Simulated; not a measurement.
## N started midway between two neighbours in wurtzite AlN, 97 atoms, charge +1

All numbers come from an electronic-structure code (PAW, plane waves, no spin–orbit coupling) at the single k point (¼, ¼, ¼) without its symmetry partners. The atoms were relaxed with PBEsol in a fixed cell; other functionals are single points on those atoms unless said otherwise. The valence top and gap of the host come from its small cell on a dense mesh, with the band extrema sought between the mesh points, lined up by the mean potential, PBEsol gap 4.09 eV, HSE06 gap 5.54 eV. The charge correction uses an assumed dielectric constant of 8.5.

Relaxed structure:

```xyz
97
Lattice="9.3414 0.0000 0.0000 0.0000 10.7866 0.0000 0.0000 0.0000 9.9671" Properties=species:S:1:pos:R:3 pbc="T T T"
Al    1.5573    0.8917    2.4730
Al    1.5473    0.8848    7.4721
Al    9.3405    3.5897    2.4840
Al    9.3368    3.5828    7.4660
Al    4.6745    0.8891    2.4815
Al    4.6723    0.8897    7.4673
Al    3.1151    3.5808    2.4746
Al    3.0740    3.5526    7.5072
Al    1.5707    6.2853    2.4654
Al    1.5189    6.2635    7.5020
Al    0.0107    8.9863    2.4682
Al    0.0019    8.9800    7.4632
Al    7.7969    0.9050    2.4699
Al    7.7903    0.8901    7.4671
Al    6.2205    3.5949    2.4766
Al    6.2539    3.5561    7.4972
Al    4.7408    6.3252    2.1049
Al    4.6553    6.2690    7.4507
Al    3.1258    8.9723    2.4735
Al    3.1096    9.0176    7.4941
Al    7.8069    6.2942    2.4477
Al    7.7914    6.2665    7.4510
Al    6.2579    9.0020    2.4475
Al    6.2277    9.0066    7.4497
Al    0.0039    1.8017    4.9740
Al    0.0031    1.7938    9.9555
Al    3.0857    1.7288    4.9759
Al    3.1127    1.7743    9.9669
Al    1.5403    4.4722    4.9727
Al    1.5489    4.4784    0.0101
Al    9.3401    7.1880    4.9639
Al    0.0022    7.1871    9.9557
Al    6.2395    1.7631    4.9674
Al    6.2346    1.7808    0.0007
Al    4.6151    4.2002    5.1182
Al    4.6716    4.4517    9.9138
Al    2.8761    7.2700    5.1133
Al    3.0926    7.2007    9.9081
Al    1.5473    9.8909    4.9687
Al    1.5560    9.8851    9.9659
Al    7.7741    4.4809    4.9694
Al    7.7914    4.4853    9.9600
Al    6.4556    7.3315    4.9973
Al    6.2805    7.2154    9.8668
Al    4.6786    9.8772    4.9693
Al    4.6804    9.8874    9.9586
Al    7.8268    9.9316    4.9660
Al    7.7992    9.8904    9.9453
N     0.0088    1.8002    1.8878
N     0.0013    1.7902    6.8752
N     3.1198    1.7838    1.8962
N     3.1068    1.7737    6.8777
N     1.5599    4.4865    1.9086
N     1.5549    4.4839    6.8757
N     0.0219    7.1897    1.8844
N     9.3351    7.1824    6.8623
N     6.2292    1.7940    1.9022
N     6.2309    1.7781    6.8691
N     4.6693    4.4814    1.8601
N     4.6630    4.4257    6.9705
N     3.1153    7.1888    1.8502
N     3.0693    7.2038    6.9657
N     1.5711    9.8784    1.8984
N     1.5539    9.8789    6.8686
N     7.7820    4.4925    1.8978
N     7.7771    4.4778    6.8670
N     6.3212    7.2390    1.7691
N     6.2188    7.1827    6.8509
N     4.6821    9.8757    1.8966
N     4.6666    9.8791    6.8656
N     7.8083    9.9001    1.8780
N     7.7942    9.8821    6.8626
N     1.5367    0.8752    4.3749
N     1.5548    0.8880    9.3705
N     9.3271    3.5897    4.3842
N     0.0006    3.5891    9.3675
N     4.6672    0.8825    4.3863
N     4.6752    0.8942    9.3692
N     3.0658    3.5130    4.3827
N     3.0948    3.5722    9.3886
N     1.5119    6.2736    4.3729
N     1.5464    6.2708    9.3816
N     0.0056    8.9786    4.3771
N     0.0077    8.9789    9.3618
N     7.8009    0.9154    4.3713
N     7.7904    0.8964    9.3647
N     6.2048    3.5812    4.3919
N     6.2455    3.5743    9.3813
N     5.0744    6.5479    3.9675
N     4.6834    6.2869    9.3830
N     3.1138    8.9636    4.3919
N     3.1181    9.0029    9.3775
N     7.8269    6.2775    4.3617
N     7.8080    6.2730    9.3334
N     6.2745    9.0535    4.3631
N     6.2372    9.0099    9.3325
N     4.2472    6.0150    4.7794
```

Chemical potentials μ are those of reference phases of the elements at zero temperature by the same functional (the usual solids, diamond for C, grey Sn, and the molecules H2, N2, O2, F2, Cl2, Br2 and S8).

```csv
functional,E(defect) − E(host) − Σ nμ + q·E_VBM (eV),monopole (eV),alignment (eV),formation energy at E_F = VBM (eV),moment (μB),"wall time, shared host"
PBEsol,2.93,0.24,0.00,3.17,2.0,8.3 s on NVIDIA GB200 (relaxation)
HSE06,2.40,0.24,0.01,2.65,2.0,28 s on NVIDIA GB200
```

HSE06 one-electron levels near the gap (the ten most localised at most), from the host's valence top, not corrected for the charge's images:

| level (eV) | spin | filling | atoms sharing it | element of the atom with most weight |
| --- | --- | --- | --- | --- |
| -0.29 | down | 1.00 | 51.0 | spread |
| -0.25 | up | 1.00 | 54.1 | spread |
| -0.24 | down | 1.00 | 55.0 | spread |
| -0.15 | up | 1.00 | 50.4 | spread |
| -0.14 | down | 1.00 | 52.2 | spread |
| 0.18 | up | 1.00 | 5.8 | N |
| 0.30 | up | 1.00 | 6.0 | N |
| 3.34 | down | 0.00 | 4.0 | N |
| 3.42 | down | 0.00 | 3.9 | N |

PBEsol tends to spread a hole over several anions where a hybrid would trap it on one, and single points on PBEsol atoms lack that distortion.

All elements are taken at their own reference at once; growth conditions shift these energies, within the limits that competing phases set.

One k point and a cell of this size can leave errors of several tenths of an eV in such numbers.
